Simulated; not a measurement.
BeF2: stable or not

The structure comes from a generated guess, relaxed at this level; another structure or a mixture of phases may lie lower.

Theory: DFT PBE, scalar-relativistic, plane waves, PAW. Settings of the last relaxation (12-atom cell): 420 eV, 6×6×4 k points, Gaussian smearing of 0.02 eV, no spin polarisation.

```cif
data_structure
_symmetry_space_group_name_H-M 'P6_322'
_symmetry_Int_Tables_number 182
_cell_length_a 4.8751
_cell_length_b 4.8751
_cell_length_c 8.3273
_cell_angle_alpha 90.000
_cell_angle_beta 90.000
_cell_angle_gamma 120.000
_cell_volume 171.40
loop_
_atom_site_label
_atom_site_type_symbol
_atom_site_symmetry_multiplicity
_atom_site_Wyckoff_symbol
_atom_site_fract_x
_atom_site_fract_y
_atom_site_fract_z
_atom_site_occupancy
Be1 Be 4 f 0.33333 0.66667 0.93711 1
F1 F 6 g 0.00000 0.41080 0.00000 1
F2 F 2 d 0.33333 0.66667 0.75000 1
```

The zero of energy is the elements' standard structures at the same level (F₂ as a molecule); no fitted shifts are applied.

Problem. These tests were run: energy against the elements; phonons on a 2×2×1 q mesh. What do they show?

Solution.

```tsv
test	result
energy against the elements	−3.254 eV/atom
phonons on a 2×2×1 q mesh	imaginary modes down to 36i cm⁻¹
```

It fails one test: phonons on a 2×2×1 q mesh. So it isn't even a local minimum.

The run for the phonons used a 6×6×4 k mesh.

Wall-clock times, where recorded: PBE single point (12 atoms), 5.5 s; PBE cell relaxation (2 runs, 12 atoms), 36 to 82 s each; PBE phonon run, 16 min. They ran on one thread of Intel Xeon Platinum 8375C (Ice Lake). This isn't a like-for-like benchmark. The hosts were shared, so the times are rough. The program was a development build.
